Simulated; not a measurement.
AlB₃P₄ as one 8-atom ordering on the zincblende lattice, 8 atoms and 32 valence electrons in a cell of about 111 Å³, was run 7 times, each time on 4 threads of Arm Neoverse V1 (shared host). The times are single readings and vary with the host's load.

```json
{"run": "relaxation, PBE", "k mesh": "6×6×6", "irreducible k": "20", "cutoff (eV)": "420", "plane waves": "2109", "bands": "24", "SCF iterations": "41", "wall time": "?", "peak host memory (GiB)": "?"}
{"run": "relaxation, r2SCAN", "k mesh": "6×6×6", "irreducible k": "20", "cutoff (eV)": "500", "plane waves": "2801", "bands": "24", "SCF iterations": "22", "wall time": "13 s", "peak host memory (GiB)": "0.53"}
{"run": "bands, PBE", "k mesh": "6×6×6", "irreducible k": "20", "cutoff (eV)": "420", "plane waves": "2109", "bands": "22", "SCF iterations": "7", "wall time": "3.9 s", "peak host memory (GiB)": "0.38"}
{"run": "single point, r2SCAN", "k mesh": "6×6×6", "irreducible k": "20", "cutoff (eV)": "500", "plane waves": "2801", "bands": "22", "SCF iterations": "6", "wall time": "4.6 s", "peak host memory (GiB)": "0.52"}
{"run": "single point, HSE06", "k mesh": "4×4×4", "irreducible k": "10", "cutoff (eV)": "420", "plane waves": "2109", "bands": "22", "SCF iterations": "14", "wall time": "?", "peak host memory (GiB)": "?"}
{"run": "field response, r2SCAN", "k mesh": "4×4×4", "irreducible k": "21", "cutoff (eV)": "500", "plane waves": "2801", "bands": "24", "SCF iterations": "11", "wall time": "30 s", "peak host memory (GiB)": "1.1"}
{"run": "single point, PBE0", "k mesh": "4×4×4", "irreducible k": "10", "cutoff (eV)": "420", "plane waves": "2109", "bands": "22", "SCF iterations": "15", "wall time": "?", "peak host memory (GiB)": "?"}
```

**Question.** Estimate the missing times and memories.

**Answer.**
```tsv
run	wall time	peak host memory (GiB)
single point, PBE0	40 s	1.5
single point, HSE06	40 s	1.5
relaxation, PBE	11 s	0.41
```
